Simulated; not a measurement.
Elements on the sites of an ideal diamond lattice, at a guessed lattice constant:

```
CELL_PARAMETERS angstrom
-6.27764 6.27764 0.00000
-6.27764 0.00000 6.27764
0.00000 6.27764 6.27764
ATOMIC_POSITIONS crystal
C 0.00000 0.00000 0.00000
C 0.50000 0.00000 0.50000
Si 0.00000 0.50000 0.00000
Si 0.87500 0.87500 0.37500
Si 0.37500 0.37500 0.87500
Pb 0.50000 0.00000 0.00000
Pb 0.00000 0.00000 0.50000
Pb 0.50000 0.50000 0.00000
Pb 0.00000 0.50000 0.50000
Pb 0.50000 0.50000 0.50000
Pb 0.37500 0.87500 0.37500
Pb 0.87500 0.37500 0.37500
Pb 0.87500 0.87500 0.87500
Pb 0.37500 0.37500 0.37500
Pb 0.37500 0.87500 0.87500
Pb 0.87500 0.37500 0.87500
```

Cell and atoms were relaxed without symmetry on coarser meshes and computed once more. Theory: DFT PBE, scalar-relativistic, plane waves, PAW.

Settings: cutoff 420 eV, Γ-centred mesh 6×4×6 on the computed 16-atom cell, Gaussian smearing of 0.10 eV; no spin polarisation.

The relaxation ran on 2×2×2 (shifted) and then 4×3×4 k points with a smearing of 0.1 eV, from sites shaken by 0.02 Å.

What does the relaxation give?

A volume of 27.63 Å³/atom and no gap on the mesh. It lies 0.47 eV/atom above the elements' standard states (static lattices, no corrections for gases). The atoms leave their sites by 1.19 Å (root mean square) and 1.96 Å at most, and the cell stretches by up to 27.2 % at fixed volume, so the lattice hasn't survived.

```yaml
crystal:
  lattice:
    - [-5.37996, 5.98940, 0.70153]
    - [-7.13880, -0.93091, 7.47460]
    - [-0.81349, 5.89726, 5.68321]
  atoms:
    - { symbol: C, position: [0.99255, 0.94989, 0.05208] }
    - { symbol: C, position: [0.52170, 0.93540, 0.53048] }
    - { symbol: Si, position: [0.01093, 0.40252, 0.96546] }
    - { symbol: Si, position: [0.82325, 0.92359, 0.35470] }
    - { symbol: Si, position: [0.24086, 0.54376, 0.87250] }
    - { symbol: Pb, position: [0.43401, 0.17973, 0.93450] }
    - { symbol: Pb, position: [0.95382, 0.07857, 0.45233] }
    - { symbol: Pb, position: [0.52889, 0.54033, 0.96298] }
    - { symbol: Pb, position: [0.05019, 0.63072, 0.53919] }
    - { symbol: Pb, position: [0.55942, 0.39766, 0.40736] }
    - { symbol: Pb, position: [0.41928, 0.80151, 0.45015] }
    - { symbol: Pb, position: [0.91770, 0.50096, 0.35827] }
    - { symbol: Pb, position: [0.89705, 0.83213, 0.94758] }
    - { symbol: Pb, position: [0.37449, 0.18504, 0.37925] }
    - { symbol: Pb, position: [0.37257, 0.89942, 0.90594] }
    - { symbol: Pb, position: [0.91059, 0.21036, 0.87048] }
```

Spin-orbit coupling is left out, which matters for the bands of heavy elements.

Cost: 2 runs of about 19 core-minutes in all (earlier runs that led there not counted), on Intel Xeon 6975P-C (Granite Rapids) (shared hosts).